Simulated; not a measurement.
Phonon dispersion of SnCl2

Level of theory: DFT PBE, scalar-relativistic, plane waves, PAW. Settings: 420 eV plane-wave cutoff, Γ-centred 4×4×8 mesh, fixed occupations. No spin polarisation. Phonons by linear response, acoustic sum rule imposed.

Relaxed structure:
```
Sn Cl
1.0
     6.82270    0.00000    0.00000
     0.00000    6.82270    0.00000
     0.00000    0.00000    4.04296
Sn Cl
2 4
Direct
  0.00000 0.00000 0.50000
  0.50000 0.50000 0.50000
  0.25007 0.75007 0.16185
  0.74993 0.24993 0.16185
  0.75007 0.74993 0.83815
  0.24993 0.25007 0.83815
```

The structure comes from a generated guess, relaxed at this level; another structure or a mixture of phases may lie lower. Spin–orbit coupling is left out, which matters for heavy elements. The q mesh is coarse, so values between its points are rough. No dispersion correction is applied, so modes and constants that involve weak contacts between layers, chains or molecules come out too soft.

Force constants from linear response on a 1×1×2 q mesh.

Problem. Is the structure dynamically stable on the q mesh?

Solution. No: at q = (0.000, 0.000, 0.000) a mode is imaginary, 93i cm⁻¹.

Problem. Give the frequencies (cm⁻¹) at the zone-boundary points of high symmetry (interpolated where a point lies off the q mesh).

Solution.
| point | q | frequencies |
| --- | --- | --- |
| X | 0.000 0.500 0.000 | 66i 66i 29i 29i 51 51 54 54 85 85 93 93 130 130 130 130 227 227 |
| M | 0.500 0.500 0.000 | 27 27 31 31 42 42 74 74 74 74 77 77 98 98 164 164 212 212 |
| Z | 0.000 0.000 0.500 | 54i 54i 29 31 31 47 50 70 70 98 101 104 104 130 130 151 174 185 |
| R | 0.000 0.500 0.500 | 23i 23i 48 48 56 56 63 63 73 73 114 114 115 115 149 149 164 164 |
| A | 0.500 0.500 0.500 | 34i 34i 28 28 64 64 72 72 98 98 98 98 122 122 123 123 182 182 |

The PBE phonon run behind this needed 7.2 min of wall time on one thread of Intel Xeon Platinum 8488C (Sapphire Rapids), with a peak memory of 2 GiB. Launch command: `dft run input.yaml --threads 1 --pin off --max-ram 2560MiB --backend cpu --events-out ev --progress --plain --runs-dir out`. The host was shared, so the time is rough. The program was a development build.
